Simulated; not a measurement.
**ThSb2 (UAs2 type): other levels of theory at one geometry**

One table from this session's results is given with a row withheld; the runs are named, their logs left out.

Computed with an electronic-structure code (DFT at several levels, plane waves, PAW, unless a step's input says otherwise).

2 further runs of the same task are left out: 2 that didn't finish.

## The starting structure

It takes space group P4/nmm (No. 129, tetragonal). Conventional cell: a = 4.423 Å, b = 4.423 Å, c = 9.150 Å, α = 90.00°, β = 90.00°, γ = 90.00°. Th (site symmetry 4mm) has 9 Sb at 3.23 to 3.36 Å as nearest neighbours. Around Sb (site symmetry 4mm) lie 5 Th at 3.23 to 3.28 Å. Sb (site symmetry -4m2) is surrounded by 4 Sb at 3.13 Å and 4 Th at 3.36 Å.

Structure file:

```
Th Sb
1.0
     4.42316    0.00000    0.00000
     0.00000    4.42316    0.00000
     0.00000    0.00000    9.14975
Th Sb
2 4
Cartesian
  2.2116 0.0000 2.5342
  0.0000 2.2116 6.6156
  2.2116 0.0000 5.8150
  0.0000 2.2116 3.3348
  0.0000 0.0000 0.0000
  2.2116 2.2116 0.0000
```

This cell comes from an earlier session at PBE: 29.835 Å³/atom at 0.00 GPa, on a 6×6×4 mesh, a metal on this mesh.

Levels to run: PBE+SOC; r²SCAN; PBEsol; LDA. Hardware: 4 threads of Arm Neoverse V1, shared host.

Set-up of the first run:

input.yaml

```yaml
crystal:
  lattice:
    - [4.423158482, 0.0, 0.0]
    - [0.0, 4.423158482, 0.0]
    - [0.0, 0.0, 9.1497530975]
  atoms:
    - { symbol: Th, position: [0.5, 0.0, 0.2769686882] }
    - { symbol: Th, position: [0.0, 0.5, 0.7230313118] }
    - { symbol: Sb, position: [0.5, 0.0, 0.6355334246] }
    - { symbol: Sb, position: [0.0, 0.5, 0.3644665754] }
    - { symbol: Sb, position: [0.0, 0.0, 0.0] }
    - { symbol: Sb, position: [0.5, 0.5, 0.0] }
basis:
  ecutwfc: 420
  ecutrho_ratio: 4
kpoints:
  mp_grid: { grid: [6, 6, 4] }
hamiltonian:
  xc: pbe
scf:
  occupations: { method: gaussian, width: 0.05 }
output:
  forces: true
  stress: true
  eigenvalues: true
  populations: true
  hubbard: { sites: [{ species: Th, l: f }] }
  dos: { projected: true, de: 0.02 }
  write_density: true
  write_potential: true
  elf: true
  volumetric_format: npy
magnetization:
  noncollinear: true
  spin_orbit: true
```

Run with:

```sh
$ dft run input.yaml --threads 4 --pin off --max-ram 8192MiB --backend cpu --events-out ev --progress --plain --runs-dir out
```

Among the steps run: PBE+SOC; r²SCAN; PBEsol; LDA.

One table of the session follows, with a row left open; its other results are not shown here.

| level | pressure (GPa) |
| --- | --- |
| PBE | 0.0 |
| LDA | -4.5 |
| PBEsol | ? |
| PBE+SOC | -0.1 |
| r²SCAN | 0.0 |

Q: Estimate the row for PBEsol from the others.

The run gave: pressure (GPa): -3.1. In the column «pressure (GPa)» it lies between LDA (-4.5) and PBE+SOC (-0.1).

The pressure runs from -4.5 GPa (LDA) to 0.0 GPa (r²SCAN); a negative pressure means that level wants a smaller cell, a positive one a larger cell. Total energies of different levels have different zeros and can't be compared.
